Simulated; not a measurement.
Theory: DFT PBE, scalar-relativistic, plane waves, PAW. All cells share a 420 eV cutoff and Γ-centred k meshes spaced about 0.3 Å⁻¹ or finer (0.25 for metals, 2π included). No spin polarisation.

These are static total energies at zero pressure.

Two relaxed structures of Sn2TeAs2:

A.

```
Sn Te As
1.0
     8.67004    0.00000    0.00000
     0.00000    2.87053    2.90819
     0.00000   -2.87053    2.90819
Sn Te As
2 1 2
Direct
  0.19996 0.24673 0.24673
  0.80004 0.24673 0.24673
  0.50000 0.04040 0.04040
  0.14153 0.74840 0.74840
  0.85847 0.74840 0.74840
```

B.

```
Sn Te As
1.0
    -2.68341    2.68341    4.59294
     2.68341   -2.68341    4.59294
     2.68341    2.68341   -4.59294
Sn Te As
2 1 2
Direct
  0.75000 0.25000 0.50000
  0.25000 0.75000 0.50000
  0.00000 0.00000 0.00000
  0.63672 0.63672 0.00000
  0.36328 0.36328 0.00000
```

Task: Which is lower in energy, and by how much?

Result: A is lower, by 15 meV/atom. A has space group Amm2 (No. 38), 29.0 Å³/atom and no gap on its mesh; B has space group I4/mmm (No. 139), 26.5 Å³/atom and no gap. Counting As or Te atoms around Sn (for each partner element, those within 1.25 times its shortest distance or 1.15 times the sum of covalent radii, where it is the nearest in units of that sum or under 1.3; a plus sign parts groups by distance over the sum of covalent radii), A has Sn 5 and B has Sn 4+4. A and B both hold As–As pairs. The lower one is the more open, so pressure narrows the difference. Both come from trial cells of a structure search.

For metals, differences of a few meV/atom aren't resolved. These runs have no spin–orbit coupling, which can matter for Te. Cells relaxed within their symmetry can be saddle points.

Wall-clock times, where recorded: PBE cell relaxation (2 runs, 5 atoms), 1.8 to 4 min each on one thread; PBE phonon run, 11 min on 3 threads. They ran on Arm Neoverse V2. Launch command of the longest: `dft run input.yaml --threads 3 --pin off --max-ram 7680MiB --backend cpu --events-out ev --progress --plain --runs-dir out`. Each time covers all that its run computed. The hosts were shared, so the times are rough. The program was a development build.
